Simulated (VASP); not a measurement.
# Si12Ni2H (an interface model) in VASP: relaxation of the atoms with PBE

Aim: the relaxation of the atoms of Si12Ni2H (an interface model) with PBE.

Everything below comes from runs of VASP 6.6.1. Logs are shortened: lines on timing, memory, paths and dates and some standing lists are left out, and cuts for length are marked.

## Step 1: Starting point

The cell holds a interface, 15 atoms: a = 3.867 Å, b = 3.867 Å, c = 29.975 Å, α = 90.00°, β = 90.00°, γ = 120.00°.

The cell was built by a generator and needn't be a form met in nature.

## Step 2: Relaxation of the atoms, PBE

Input file INCAR:

```
SYSTEM = Si12Ni2H
PREC = Accurate
ENCUT = 520
EDIFF = 1E-6
ISMEAR = 1
SIGMA = 0.1
LREAL = .FALSE.
LASPH = .TRUE.
NELM = 120
ALGO = Normal
ISIF = 2
LWAVE = .FALSE.
LCHARG = .FALSE.
LDIPOL = .TRUE.
IDIPOL = 3
DIPOL = 0.5 0.5 0.527
GGA = PE
IBRION = 2
NSW = 90
EDIFFG = -0.02
KPAR = 4
```

Input file KPOINTS:

```
regular mesh
0
G
  10 10 1
  0 0 0
```

Input file POSCAR:

```
Si12Ni2H
1.0
    3.8668983000      0.0000000000      0.0000000000
   -1.9334491000      3.3488322000      0.0000000000
    0.0000000000      0.0000000000     29.9752887400
Si Ni H
12 2 1
Direct
    0.0000000000      0.0000000000      0.2502061000
    0.6666670000      0.3333330000      0.2765388200
    0.6666670000      0.3333330000      0.3555369900
    0.3333330000      0.6666670000      0.3818697100
    0.3333330000      0.6666670000      0.4608678800
    0.0000000000      0.0000000000      0.4872006000
    0.0000000000      0.0000000000      0.5661954100
    0.6666670000      0.3333330000      0.5925281400
    0.0000000000      1.0000000000      0.6442374000
    0.3333340000      0.6666660000      0.6961055500
    0.6666670000      0.3333330000      0.7479703400
    0.0000000000      1.0000000000      0.7998351200
    0.6666670000      0.3333330000      0.6701697900
    0.3333340000      0.6666660000      0.7738993600
    0.0000000000      0.0000000000      0.2001648800
```

Potentials or basis: VASP PAW PBE potentials, release 64 (Si, Ni, H).

On the command line:

```
$ cat potpaw_PBE.64/Si/POTCAR potpaw_PBE.64/Ni/POTCAR potpaw_PBE.64/H/POTCAR > POTCAR
$ mpirun -np 4 vasp_std > vasp.out
```

OUTCAR:

```text
SYSTEM = Si12Ni2H
   PREC = Accurate
   ENCUT = 520
   EDIFF = 1E-6
   ISMEAR = 1
   LREAL = .FALSE.
   LASPH = .TRUE.
   NELM = 120
   ISIF = 2
   GGA = PE
   IBRION = 2
   NSW = 90
   EDIFFG = -0.02

 ion  position               nearest neighbor table
   1  0.000  0.000  0.250-  15 1.50   2 2.37   2 2.37   2 2.37
   2  0.667  0.333  0.277-   1 2.37   1 2.37   1 2.37   3 2.37
   3  0.667  0.333  0.356-   4 2.37   4 2.37   4 2.37   2 2.37
   4  0.333  0.667  0.382-   3 2.37   3 2.37   3 2.37   5 2.37
   5  0.333  0.667  0.461-   6 2.37   6 2.37   6 2.37   4 2.37
   6  0.000  0.000  0.487-   7 2.37   5 2.37   5 2.37   5 2.37
   7  0.000  0.000  0.566-   9 2.34   6 2.37   8 2.37   8 2.37   8 2.37
   8  0.667  0.333  0.593-  13 2.33   7 2.37   7 2.37   7 2.37   9 2.72   9 2.72   9 2.72
   9  0.000  0.000  0.644-   7 2.34  13 2.36  13 2.36  13 2.36   8 2.72   8 2.72   8 2.72  10 2.72
                            10 2.72  10 2.72
  10  0.333  0.667  0.696-  14 2.33  13 2.36  13 2.36  13 2.36  11 2.72  11 2.72  11 2.72   9 2.72
                             9 2.72   9 2.72
  11  0.667  0.333  0.748-  13 2.33  14 2.36  14 2.36  14 2.36  12 2.72  10 2.72  12 2.72  12 2.72
                            10 2.72  10 2.72
  12  0.000  0.000  0.800-  14 2.36  14 2.36  14 2.36  11 2.72  11 2.72  11 2.72
  13  0.667  0.333  0.670-   8 2.33  11 2.33   9 2.36   9 2.36   9 2.36  10 2.36  10 2.36  10 2.36

  14  0.333  0.667  0.774-  10 2.33  11 2.36  11 2.36  11 2.36  12 2.36  12 2.36  12 2.36
  15  0.000  0.000  0.200-   1 1.50

  LATTYP: Found a hexagonal cell.
 ALAT       =     3.8668983000
 C/A-ratio  =     7.7517654757

  Lattice vectors:

 A1 = (   3.8668983000,   0.0000000000,   0.0000000000)
 A2 = (  -1.9334491000,   3.3488322000,   0.0000000000)
 A3 = (   0.0000000000,   0.0000000000,  29.9752887400)

Analysis of symmetry for initial positions (statically):
=====================================================================
 Subroutine PRICEL returns:
 Original cell was already a primitive cell.

 Routine SETGRP: Setting up the symmetry group for a
 hexagonal supercell.

 Subroutine GETGRP returns: Found  6 space group operations
 (whereof  6 operations were pure point group operations)
 out of a pool of 24 trial point group operations.

The static configuration has the point symmetry C_3v.

Analysis of symmetry for dynamics (positions and initial velocities):
=====================================================================
 Subroutine PRICEL returns:
 Original cell was already a primitive cell.

 Routine SETGRP: Setting up the symmetry group for a
 hexagonal supercell.

 Subroutine GETGRP returns: Found  6 space group operations
 (whereof  6 operations were pure point group operations)
 out of a pool of 24 trial point group operations.

The dynamic configuration has the point symmetry C_3v.

 Subroutine INISYM returns: Found  6 space group operations
 (whereof  6 operations are pure point group operations),
 and found     1 'primitive' translations

----------------------------------------------------------------------------------------

                                     Primitive cell

  volume of cell :     388.1678

  direct lattice vectors                    reciprocal lattice vectors
     3.866898300  0.000000000  0.000000000     0.258605198  0.149305775  0.000000000
    -1.933449100  3.348832200  0.000000000     0.000000000  0.298611558  0.000000000
     0.000000000  0.000000000 29.975288740     0.000000000  0.000000000  0.033360813

  length of vectors
     3.866898300  3.866898308 29.975288740     0.298611558  0.298611558  0.033360813

  position of ions in fractional coordinates (direct lattice)
     0.000000000  0.000000000  0.250206100
     0.666667000  0.333333000  0.276538820
     0.666667000  0.333333000  0.355536990
     0.333333000  0.666667000  0.381869710
     0.333333000  0.666667000  0.460867880
     0.000000000  0.000000000  0.487200600
[... 62 lines left out ...]
  0.100000  0.100000  0.000000      6.000000
  0.200000  0.100000  0.000000     12.000000
  0.300000  0.100000  0.000000     12.000000
  0.400000  0.100000  0.000000     12.000000
  0.200000  0.200000  0.000000      6.000000
  0.300000  0.200000  0.000000     12.000000
  0.400000  0.200000  0.000000      6.000000
  0.300000  0.300000  0.000000      6.000000
   k-points           NKPTS =     14   k-points in BZ     NKDIM =     14   number of bands    NBANDS=     42
   number of dos      NEDOS =    301   number of ions     NIONS =     15
   total plane-waves  NPLWV = 201600
   dimension x,y,z NGX =    30 NGY =   30 NGZ =  224
   dimension x,y,z NGXF=    60 NGYF=   60 NGZF=  448
   ions per type =              12   2   1
   NGX,Y,Z   is equivalent  to a cutoff of  12.90, 12.90, 12.42 a.u.
   NGXF,Y,Z  is equivalent  to a cutoff of  25.80, 25.80, 24.85 a.u.
 SYSTEM =  Si12Ni2H
   PREC   = accura    normal or accurate (medium, high low for compatibility)
   ISTART =      0    job   : 0-new  1-cont  2-samecut
   ICHARG =      2    charge: 1-file 2-atom 10-const
   ISPIN  =      1    spin polarized calculation?
   LNONCOLLINEAR =      F non collinear calculations
   LSORBIT =      F    spin-orbit coupling
   LASPH  =      T    aspherical Exc in radial PAW
   ENCUT  =  520.0 eV  38.22 Ry    6.18 a.u.   7.19  7.19 55.73*2*pi/ulx,y,z
   NELM   =    120;   NELMIN=  2; NELMDL= -5     # of ELM steps
   EDIFF  = 0.1E-05   stopping-criterion for ELM
   LREAL  =      F    real-space projection
   EDIFFG = -.2E-01   stopping-criterion for IOM
   NSW    =     90    number of steps for IOM
   IBRION =      2    ionic relax: 0-MD 1-quasi-New 2-CG
   NFREE  =      1    steps in history (QN), initial steepest desc. (CG)
   ISIF   =      2    stress and relaxation
   ISYM   =      2    0-nonsym 1-usesym 2-fastsym
   POTIM  = 0.5000    time-step for ionic-motion
   TEBEG  =    0.0;   TEEND  =   0.0 temperature during run
   PSTRESS=    0.0 pullay stress
   NELECT =      69.0000    total number of electrons
   NUPDOWN=      -1.0000    fix difference up-down
   EMIN   =  10.00;   EMAX   =-10.00  energy-range for DOS
   EFERMI =   0.00;   METHOD = LEGACY
   ISMEAR =     1;   SIGMA  =   0.10  broadening in eV -4-tet -1-fermi 0-gaus
   EFERMI_NEDOS =   21; number of points for ismear=-14 and -15
   IALGO  =     38    algorithm
   IMIX   =      4    mixing-type and parameters
     AMIX     =   0.40;   BMIX     =  1.00
     AMIX_MAG =   1.60;   BMIX_MAG =  1.00
  volume/ion in A,a.u.               =      25.88       174.63
  Fermi-wavevector in a.u.,A,eV,Ry     =   0.920488  1.739470 11.528186  0.847298
  Thomas-Fermi vector in A             =   2.045799
   LORBIT       =      0    0 simple, 1 ext, 2 COOP (PROOUT), +10 PAW based schemes
   GGA     = PE    functional components
   LHFCALC =     F    Hartree Fock is set to
   AEXX    =    0.0000 exact exchange contribution
   IVDW    =     0    specifies the selected vdW correction
   LEPSILON=     F    determine dielectric tensor
   LRPA    =     F    only Hartree local field effects (RPA)
 conjugate gradient relaxation of ions
 non-spin polarized calculation
 Methfessel and Paxton  Order N= 1 SIGMA  =   0.10
  energy-cutoff  :      520.00
  volume of cell :      388.17
 maximum number of plane-waves:     10502
 NGX is ok and might be reduce to    30
   NGX = 15   NGY = 15   NGZ =111

--------------------------------------- Ionic step        1  -------------------------------------------

 number of electron      69.0000003 magnetization

 Free energy of the ion-electron system (eV)
  ---------------------------------------------------
  ext. energy  EPLUGINS =         0.00000000
  ---------------------------------------------------
  free energy    TOTEN  =       -79.47970252 eV

  energy without entropy =      -79.48197949  energy(sigma->0) =      -79.48046151

------------------------ aborting loop because EDIFF is reached ----------------------------------------

  FORCE on cell =-STRESS in cart. coord.  units (eV):
  Direction    XX          YY          ZZ          XY          YZ          ZX
  --------------------------------------------------------------------------------------
  -------------------------------------------------------------------------------------
  Total       -0.4957290     -0.4957290      2.4621149     -0.0000000      0.0000000     -0.0000000
  in kB       -2.0461403     -2.0461403     10.1624725     -0.0000000      0.0000000     -0.0000000
  external PRESSURE =       2.0233973 kB  Pullay stress =       0.0000000 kB
[... 128 lines left out ...]
  FREE ENERGIE OF THE ION-ELECTRON SYSTEM (eV)
  ---------------------------------------------------
  free  energy   TOTEN  =       -79.6895680672 eV

  energy  without entropy=      -79.6891543047  energy(sigma->0) =      -79.68943015

 dipolmoment           0.000000      0.000000     -0.008786 electrons x Angstroem

 vacuum level on the upper side and lower side of the slab       (xc-potential included)         0.052        -0.064

[... ionic steps 4 to 24 ...]

--------------------------------------- Ionic step       25  -------------------------------------------

 number of electron      69.0000005 magnetization

------------------------ aborting loop because EDIFF is reached ----------------------------------------
[... 93 lines left out ...]
--------------------------------------- Ionic step       27  -------------------------------------------

 number of electron      69.0000004 magnetization

 dipolmoment           0.000000      0.000000      0.007462 electrons x Angstroem

 Free energy of the ion-electron system (eV)
  ---------------------------------------------------
  ext. energy  EPLUGINS =         0.00000000
  ---------------------------------------------------
  free energy    TOTEN  =       -79.78721241 eV

  energy without entropy =      -79.79212920  energy(sigma->0) =      -79.78885134

 E-fermi :   3.0363     XC(G=0):  -6.9120

 val. band max:        2.9781363639   @ k =   0.0000   0.0000   0.0000
 cond. band min:       3.0931365921   @ k =   0.4000   0.2000   0.0000
 fundamental gap:      0.1150002282
 Fermi energy:         3.0363389136

 k-point     1 :       0.0000    0.0000    0.0000
  band No.  band energies     occupation
      1     -10.2231      2.00000
      2      -9.2030      2.00000
      3      -8.8867      2.00000
      4      -8.3457      2.00000
      5      -7.7533      2.00000
      6      -7.2630      2.00000
[... 619 lines left out ...]
     41       5.6877      0.00000
     42       6.0152      0.00000

------------------------ aborting loop because EDIFF is reached ----------------------------------------

 vacuum level on the upper side and lower side of the slab       (xc-potential included)        -0.101        -0.212

  FORCE on cell =-STRESS in cart. coord.  units (eV):
  Direction    XX          YY          ZZ          XY          YZ          ZX
  --------------------------------------------------------------------------------------
  -------------------------------------------------------------------------------------
  Total       -1.3275811     -1.3275811     -0.0467685     -0.0000000     -0.0000000     -0.0000000
  in kB       -5.4796413     -5.4796414     -0.1930388     -0.0000001     -0.0000000     -0.0000000
  external PRESSURE =      -3.7174405 kB  Pullay stress =       0.0000000 kB
[... 30 lines left out ...]
  FREE ENERGIE OF THE ION-ELECTRON SYSTEM (eV)
  ---------------------------------------------------
  free  energy   TOTEN  =       -79.7872124097 eV

  energy  without entropy=      -79.7921291979  energy(sigma->0) =      -79.78885134

 reached required accuracy - stopping structural energy minimisation

 vacuum level on the upper side and lower side of the slab         7.310         7.198
```

Wall time 24 min (4 MPI ranks of Intel Xeon 6975P-C (Granite Rapids), shared host); peak memory 0.65 GiB.

Results:

```yaml
Free_energy: -79.7872 eV
Energy_gained_by_relaxing: 20.5 meV/atom
Ionic_steps: 27
Largest_force_after_relaxing: 0.017 eV/Å
Band_gap_on_the_k_mesh: none (metal or under the smearing width)
```

Forces in eV/Å, atoms in the order of the input:
```
Si   0.000  0.000 -0.016
Si   0.000  0.000 -0.015
Si   0.000  0.000  0.016
Si   0.000  0.000 -0.010
Si   0.000  0.000  0.011
Si   0.000  0.000  0.002
Si   0.000  0.000  0.006
Si   0.000  0.000 -0.003
Si   0.000  0.000  0.005
Si   0.000  0.000 -0.008
Si   0.000  0.000  0.007
Si   0.000  0.000  0.001
Ni   0.000  0.000 -0.010
Ni   0.000  0.000 -0.002
H    0.000  0.000  0.017
```

Step by step:
```
step  energy change (eV)  largest force (eV/Å)  pressure (GPa)
   1              0.0000                1.6601            0.20
   2             -0.1684                0.7590            0.16
   3             -0.2099                0.6917            0.21
   4             -0.2114                0.7426            0.23
   5             -0.2572                0.3251            0.42
   6             -0.2572                0.3130            0.41
   7             -0.2685                0.1761            0.41
   8             -0.2687                0.2095            0.40
   9             -0.2772                0.1303            0.40
  10             -0.2790                0.1231            0.40
  11             -0.2851                0.1112            0.34
  12             -0.2868                0.1547            0.29
  13             -0.2913                0.1291            0.23
  14             -0.2916                0.1855            0.23
  15             -0.2948                0.1856            0.12
  16             -0.2949                0.2167            0.11
  17             -0.2983                0.1131            0.03
  18             -0.2997                0.1657           -0.08
  19             -0.3020                0.1223           -0.19
  20             -0.3021                0.1244           -0.23
  21             -0.3047                0.0765           -0.29
  22             -0.3053                0.1013           -0.33
  23             -0.3062                0.1254           -0.38
  24             -0.3064                0.0599           -0.37
  25             -0.3073                0.0352           -0.37
  26             -0.3073                0.0428           -0.37
  27             -0.3075                0.0170           -0.37
```

Final structure:
```xyz
15
Lattice="3.8669 0.0000 0.0000 -1.9334 3.3488 0.0000 0.0000 0.0000 29.9753" Properties=species:S:1:pos:R:3 pbc="T T T"
Si   -1.9334    3.3488    7.4175
Si    1.9335    1.1163    8.1792
Si    1.9335    1.1163   10.5422
Si    0.0000    2.2326   11.3316
Si    0.0000    2.2326   13.6969
Si   -1.9334    3.3488   14.4762
Si   -1.9334    3.3488   16.8699
Si    1.9335    1.1163   17.7550
Si   -1.9334    3.3488   19.5677
Si    0.0000    2.2326   21.0136
Si    1.9335    1.1163   22.6139
Si    1.9334    3.3488   24.0087
Ni    1.9335    1.1163   20.2019
Ni    0.0000    2.2326   23.3180
H    -1.9334    3.3488    5.9122
```

Levels at points of the mesh, in eV from the Fermi level:
| k point | band 32 | band 33 | band 34 | band 35 | band 36 | band 37 | band 38 | band 39 |
| --- | --- | --- | --- | --- | --- | --- | --- | --- |
| (0.00, 0.00, 0.00) | -0.18 | -0.06 | 0.73 | 1.16 | 1.25 | 1.26 | 1.26 | 1.58 |
| (0.50, 0.00, 0.00) | -1.93 | -1.66 | -1.62 | -0.67 | 0.13 | 0.26 | 0.52 | 0.78 |
